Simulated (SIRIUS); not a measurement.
The system is GePd.

```
CELL_PARAMETERS angstrom
3.17167 0.00000 0.00000
0.00000 3.17167 0.00000
0.00000 0.00000 3.17167
ATOMIC_POSITIONS crystal
Ge 0.00000 0.00000 0.00000
Pd 0.50000 0.50000 0.50000
```

The cell was built by a generator and needn't be a form met in nature.

| Quantity | Value |
| --- | --- |
| Program | SIRIUS 7.10.0 |
| Task | single point |
| Functional | PBE |
| Potentials or basis | PseudoDojo 0.4.1 PBE standard (scalar relativistic) |
| Cutoff | 1127 eV |
| Density cutoff | 4507 eV |
| k mesh | 8 × 8 × 8 |
| Occupations | fermi-dirac, width 0.05 eV |
| Spin | no spin polarisation |

On this cell: pressure 0.3 GPa; largest force zero by symmetry; band gap on the k mesh none (metal or under the smearing width).

The same run follows on a disturbed copy (atoms moved at random, drawn with an rms of 0.05 Å):

```xyz
2
Lattice="3.1717 0.0000 0.0000 0.0000 3.1717 0.0000 0.0000 0.0000 3.1717" Properties=species:S:1:pos:R:3 pbc="T T T"
Ge   -0.0336    0.0878    0.0077
Pd    1.5823    1.6210    1.5815
```

Question: What changes?

Answer: The energy (extrapolated to zero smearing) moves by +1.8 meV/atom; pressure 0.5 GPa; largest force 0.117 eV/Å; band gap on the k mesh none (metal or under the smearing width).

Forces in eV/Å, atoms in the order of the input:
```
Ge   0.057 -0.099 -0.023
Pd  -0.057  0.099  0.023
```

Stress tensor (GPa, compression positive):
```
 0.49 -0.11 -0.03
-0.11  0.46  0.04
-0.03  0.04  0.50
```

Caveats: this set's palladium file may shift the pressure by some GPa.

Run times: of two timed runs behind this (PBE single point; inputs of 2 atoms), the shorter took 58 s of wall time and the longer 6.6 min, on one thread of Arm Neoverse V1. The hosts were shared with other jobs, which can slow a run.
